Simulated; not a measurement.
AlAs (wurtzite), relaxed with r2SCAN, was run in a plane-wave code under altered settings. All numbers are computed, without spin polarisation but where a row says otherwise.

```
Al As
1.0
     4.00698    0.00000    0.00000
    -2.00349    3.47015    0.00000
     0.00000    0.00000    6.58414
Al As
2 2
Direct
  0.33333 0.66667 0.00026
  0.66667 0.33333 0.50026
  0.33333 0.66667 0.37474
  0.66667 0.33333 0.87474
```

The base run's other keys:
```yaml
kpoints:
  mp_grid: { grid: [6, 6, 2] }
hamiltonian:
  xc: hse06
scf:
  occupations: { method: fixed }
  n_extra_bands: 5
```

It takes 14 iterations with 1787 plane waves at 420 eV and 14 k points, and leaves a mean stress of +0.15 GPa. The gap over this mesh is 2.406 eV. It ran on 4 threads of Arm Neoverse N1, on a shared host.

Outcomes, with energy and stress as changes against the base:
```csv
setting,outcome,ΔF (meV/atom),Δ mean stress (GPa),gap on the mesh (eV),iterations,wall time
"PBE hybrid, exx coeff 0.1, omega 0.5 1/Å",converged,–,+1.3,1.863,11,29 s
"PBE hybrid, exx coeff 0.4, omega 0.5 1/Å",converged,–,+0.1,2.200,16,35 s
"PBE hybrid, exx coeff 1.5, omega 0.2078 1/Å",refused,–,–,–,–,0.04 s
scf.occupations: cold 0.2,converged,0.0,0.0,2.406,14,30 s
```
A dash marks a value that wasn't obtained or can't be compared. Stress is positive in compression. The base took 30 s. The base's mesh is coarse for a hybrid, so its own values aren't converged.

- PBE hybrid, exx coeff 0.1, omega 0.5 1/Å. That is 10 % exact exchange, screened with ω = 0.5 1/Å, against HSE06's 25 % screened at 0.208 1/Å. The mean stress moves by +1.3 GPa and the gap on the mesh by -0.543 eV (to 1.863). Totals of different functionals aren't comparable.
- PBE hybrid, exx coeff 0.4, omega 0.5 1/Å. That is 40 % exact exchange, screened with ω = 0.5 1/Å, against HSE06's 25 % screened at 0.208 1/Å. The mean stress moves by +0.1 GPa and the gap on the mesh by -0.206 eV (to 2.200). Totals of different functionals aren't comparable.
- PBE hybrid, exx coeff 1.5, omega 0.2078 1/Å. It is rejected at once. Error: invalid value for `hamiltonian.xc.exx.coeff`: must be finite and in (0, 1]; got 1.5

Within 1 meV an atom, 0.1 GPa and 0.005 eV of the base stay: scf.occupations: cold 0.2.

Spin-orbit coupling is left out.

The program warns that its thresholds are loose for a hybrid's stress.

The meshes of the hybrids are coarse, so their gaps aren't converged to the digits shown.
